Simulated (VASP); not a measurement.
**BeS in VASP 6.6.1, single-point calculation**

INCAR

```
GGA = PE
LCHARG = .FALSE.
NBANDS = 11
ISPIN = 2
IBRION = -1
ENCUT = 520
LASPH = .TRUE.
PREC = Accurate
ISMEAR = -1
LREAL = .FALSE.
LWAVE = .FALSE.
ISIF = 2
NSW = 0
SIGMA = 0.02
EDIFF = 1E-7
NELM = 62
MAGMOM = 1
```

KPOINTS

```
KPOINTS created by Atomic Simulation Environment
0
Gamma
8 8 8
0 0 0
```

POSCAR

```
Be S
 1.0000000000000000
     0.0824000000000000    2.4256000000000002    2.3858000000000001
     2.5497000000000001    0.0215000000000000    2.4466999999999999
     2.5251000000000001    2.4619000000000000    0.0460000000000000
 Be  S
   1   1
Cartesian
  4.9317596100000003  2.4974359699999997  2.5254662600000000
  1.2409270500000000  1.3596297700000000  1.1834631400000000
```

The recommended PBE PAW datasets give the neutral cell 8 valence electrons.

Command

```
mpirun -np 1 vasp_std
```

Standard output (part)

```
POSCAR found type information on POSCAR BeS
 POSCAR found :  2 types and       2 ions
|     EEEEEEE  RRRRRR   RRRRRR   OOOOOOO  RRRRRR      ###     ###     ###     |
|     E        R     R  R     R  O     O  R     R     ###     ###     ###     |
|     E        R     R  R     R  O     O  R     R     ###     ###     ###     |
|     EEEEE    RRRRRR   RRRRRR   O     O  RRRRRR       #       #       #      |
|     E        R    R   R    R   O     O  R    R      ###     ###     ###     |
|     EEEEEEE  R     R  R     R  OOOOOOO  R     R     ###     ###     ###     |
|     ERROR: You have set 1 value(s) for MAGMOM; however for                  |
|     spin-polarized calculations (ISPIN=2), MAGMOM has to be a list of       |
|     NIONS values. NIONS=2 in your calculation.                              |
|       ---->  I REFUSE TO CONTINUE WITH THIS SICK JOB ... BYE!!! <----       |
```

VASP stopped before the first electronic step.

The fault: too few starting moments.

The run took about 0.4 s on one core of a shared host (Intel Xeon 6975P-C).
